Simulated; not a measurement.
Level of theory: DFT PBE, scalar-relativistic, plane waves, PAW. All cells share a 420 eV cutoff and Γ-centred k meshes spaced at most about 0.3 Å⁻¹ (about 0.25 or finer for metals, 2π included). No spin polarisation in the final relaxations.

All energies are static (0 K, no zero-point motion).

Two relaxed structures of InAs3:

A.

```cif
data_structure
_symmetry_space_group_name_H-M 'Pm-3m'
_symmetry_Int_Tables_number 221
_cell_length_a 4.3981
_cell_length_b 4.3981
_cell_length_c 4.3981
_cell_angle_alpha 90.000
_cell_angle_beta 90.000
_cell_angle_gamma 90.000
_cell_volume 85.07
loop_
_atom_site_label
_atom_site_type_symbol
_atom_site_symmetry_multiplicity
_atom_site_Wyckoff_symbol
_atom_site_fract_x
_atom_site_fract_y
_atom_site_fract_z
_atom_site_occupancy
In1 In 1 a 0.00000 0.00000 0.00000 1
As1 As 3 c 0.00000 0.50000 0.50000 1
```

B.

```cif
data_structure
_symmetry_space_group_name_H-M 'Im-3m'
_symmetry_Int_Tables_number 229
_cell_length_a 5.6142
_cell_length_b 5.6142
_cell_length_c 5.6142
_cell_angle_alpha 90.000
_cell_angle_beta 90.000
_cell_angle_gamma 90.000
_cell_volume 176.95
loop_
_atom_site_label
_atom_site_type_symbol
_atom_site_symmetry_multiplicity
_atom_site_Wyckoff_symbol
_atom_site_fract_x
_atom_site_fract_y
_atom_site_fract_z
_atom_site_occupancy
In1 In 2 a 0.00000 0.00000 0.00000 1
As1 As 6 b 0.50000 0.00000 0.00000 1
```

Question: Which is lower in energy, and by how much?

Answer: B is lower, by 287 meV/atom. A has the Cu3Au (L1_2) type, space group Pm-3m (No. 221), 21.3 Å³/atom and no gap on its mesh; B has space group Im-3m (No. 229), 22.1 Å³/atom and no gap. Counting As atoms around In (those within 1.25 times the shortest such distance or 1.15 times the sum of covalent radii; the shortest distance is added where it is long for a bond), A has In 12 from 3.1 Å and B has In 6. The lower one is the more open, so pressure narrows the difference. Even the lower one lies +0.07 eV/atom against the reference forms of the elements (uncorrected), so neither is stable at this level. Both come from invented guesses.

Cells relaxed within their symmetry can be saddle points.

The 287 meV/atom preference for B reflects directional p bonding winning over close packing. Its sites together form a simple cubic lattice, in which In has 6 As neighbours and each As bonds to both In and As along nearly orthogonal directions. This suits σ overlap of p orbitals in a roughly half-filled p band. In A, the 12-fold contacts are longer and match those orbitals poorly, so the denser packing probably brings too little bonding in return.

B's equal contacts are still stretched relative to normal In–As and As–As single bonds. As in grey arsenic, a Peierls-type distortion into short and long contacts would probably lower the energy and deplete states at the Fermi level. The missing gap therefore says little about InAs3 in a less symmetric arrangement. The comparison with the elements also understates the drive to decompose, since zinc-blende InAs is a stable compound and InAs plus arsenic is the more demanding reference.

Run times: of two of the runs behind this (PBE cell relaxation; inputs of 4 atoms), the shorter took 46 s of wall time and the longer 80 s, on one thread of Intel Xeon at 2.7 GHz. Launch command: `dft run input.yaml --threads 1 --pin off --max-ram 2560MiB --backend cpu --events-out ev --progress --plain --runs-dir out`. The hosts were shared, so the times are rough. The program was a development build.
